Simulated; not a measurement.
## Polymorphs of RbN

Computed with an electronic-structure code, DFT PBE, scalar-relativistic, plane waves, PAW. Settings: cutoff 420 eV, Γ-centred meshes spaced at most about 0.3 Å⁻¹, and about 0.25 Å⁻¹ or finer for metals (2π included), Gaussian smearing. Spin is collinear.

Energies over the elements count from the elements' standard structures at the same level (N₂ as a molecule), with no fitted energy shifts.

All energies are static (0 K, no zero-point motion). Larger cells and other orderings weren't all tried, so the list isn't exhaustive. The magnetic state reached may not be the lowest.

Invented guesses were relaxed alike, and ends that match in structure, energy and magnetic state were merged. ΔE counts from the first row. Coordination counts N atoms around Rb (those within 1.25 times the shortest such distance or 1.15 times the sum of covalent radii, 1.27 where that leaves under three; a plus sign parts nearer from farther groups). The ends were matched against large subsets of the Crystallography Open Database and the Materials Project, so a missing match doesn't prove that a structure is unreported.

```csv
#,reached from,type and space group,atoms,Å³/atom,coordination,ΔE (meV/atom),gap on mesh (eV),moments,in databases
1,random cell,I4/mmm (No. 139),2,28.6,Rb 6,0,0.00,"parallel, 1.8 μB",no match
2,random cell,R-3m (No. 166),6,34.9,Rb 4,265,0.00,"parallel, 1.8 μB",no match
3,NaIn type (Fd-3m),"NaTl (B32), Fd-3m (No. 227)",4,23.9,Rb 4+6,293,0.00,"parallel, 1.9 μB",no match
```

The lowest: Space group I4/mmm (No. 139), tetragonal, a = 4.277 Å, c = 6.247 Å. Around Rb lie 6 N at 3.02–3.12 Å; N has 6 Rb at 3.02–3.12 Å. Its energy over the elements is +1.45 eV/atom. A positive value: parting into the elements would lower its energy. An observed structure of this formula, if there is one, may be missing.

```
CELL_PARAMETERS angstrom
-2.13841 2.13841 3.12333
2.13841 -2.13841 3.12333
2.13841 2.13841 -3.12333
ATOMIC_POSITIONS crystal
Rb 0.50000 0.50000 0.00000
N 0.00000 0.00000 0.00000
```

The second: Space group R-3m (No. 166), trigonal, a = 8.312 Å, c = 10.491 Å. Around Rb lie 4 N at 2.97 Å; N has 4 Rb at 2.97 Å. Counting N atoms around Rb, the first has Rb 6 and the second has Rb 4. Cells relaxed within their symmetry can be saddle points. Some candidate types were left out of the draw beforehand, so a known form may be missing.
